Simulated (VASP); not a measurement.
In CdO (rock salt type) the Cd atom of the primitive cell, with all its periodic images, is moved by 0.06 Å along [111].

```xyz
2
Lattice="0.0000 2.3900 2.3900 2.3900 0.0000 2.3900 2.3900 2.3900 0.0000" Properties=species:S:1:pos:R:3 pbc="T T T"
Cd    0.0346    0.0346    0.0346
O     2.3900    2.3900    2.3900
```

Theory: HSE06, plane waves, standard recommended PAW potentials (VASP 6.6.1).

Cutoff 520 eV; orbitals from an earlier step on the same cell; potentials Cd O; PREC = Accurate; HFSCREEN = 0.208; HFRCUT = 0; PRECFOCK = Normal; k-mesh 4×4×4 Γ-centred; Fermi–Dirac smearing of 0.05 eV; no spin polarisation.

Q: What force results?

A: The force on it along the displacement is -0.1517 eV/Å, a force constant of 2.53 eV/Å². The cell stands under a pressure of -4.6 GPa, which shifts the constant from its value at the relaxed volume.

```csv
atom,Fx (eV/Å),Fy (eV/Å),Fz (eV/Å)
Cd1,-0.0876,-0.0876,-0.0876
O2,0.0876,0.0876,0.0876
```

The k-mesh is coarse, so these values belong to this mesh and can lie far from the converged ones. Potentials made with PBE were used with another functional.

Timing: the VASP run behind this (2 atoms in its input) took 5 min of wall time on one MPI rank (processor not recorded). The command was `vasp_std`. The host was shared with other jobs, which can slow a run.
